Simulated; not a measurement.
Trial structure of ZrAl, not yet relaxed:

```cif
data_structure
_symmetry_space_group_name_H-M 'P 1'
_symmetry_Int_Tables_number 1
_cell_length_a 3.0440
_cell_length_b 3.0440
_cell_length_c 4.7633
_cell_angle_alpha 90.000
_cell_angle_beta 90.000
_cell_angle_gamma 120.000
_cell_volume 38.22
loop_
_atom_site_label
_atom_site_type_symbol
_atom_site_fract_x
_atom_site_fract_y
_atom_site_fract_z
_atom_site_occupancy
Zr1 Zr 0.33333 0.66667 0.00000 1
Al1 Al 0.66667 0.33333 0.50000 1
```

Computed with an electronic-structure code, DFT PBE, scalar-relativistic, plane waves, PAW. Plane waves to 420 eV, a k mesh through Γ of 6×6×4 on the computed 2-atom cell and Gaussian smearing (0.10 eV); no spin polarisation.

Formation energies are uncorrected and refer to the elements' standard structures at the same level.

Q: What does a single point on this coarse mesh give?

A: The pressure is 5.2 GPa (the mean over three directions, positive in compression), the largest force is 0.00 eV/Å (symmetry fixes the atoms), and the energy is −0.23 eV/atom against the elements. The shortest distance is 2.96 Å.

Q: How much does it gain on relaxing, and where does it end?

A: Relaxing gains under 0.1 eV/atom (the start's value is from the coarse mesh, so the gain is rough) in 10 ionic steps and ends at −0.23 eV/atom on the finer mesh. The symmetry stays P-6m2 (No. 187). The volume per atom grows by 5.1 %, from 19.1 to 20.1 Å³. The shortest distance goes from 2.96 Å (Zr–Al) to 3.03 Å (Zr–Al). Conventional cell: a = 3.070 Å, c = 4.919 Å. Zr has 6 Al at 3.03 Å and 6 Zr at 3.07 Å; Al is surrounded by 6 Zr at 3.03 Å and 6 Al at 3.07 Å.

The last run used a 24×24×12 mesh (in the run's order of axes) for its 2-atom cell and Gaussian smearing of 0.10 eV. The relaxation can't lower the symmetry of the start. A structure relaxed within its symmetry needn't be a true minimum.

Wall times with 2 atoms in the input, where recorded: PBE single point (2 runs), 0.71 to 4.3 s each; PBE cell relaxation (2 runs), 3.8 to 54 s each. They ran on one thread of Intel Xeon 6975P-C (Granite Rapids). Launch command: `dft run input.yaml --threads 1 --pin off --max-ram 2560MiB --backend cpu --events-out ev --progress --plain --runs-dir out`. The times give a sense of scale, and aren't a controlled comparison. The hosts were shared with other jobs. The program was a development build.
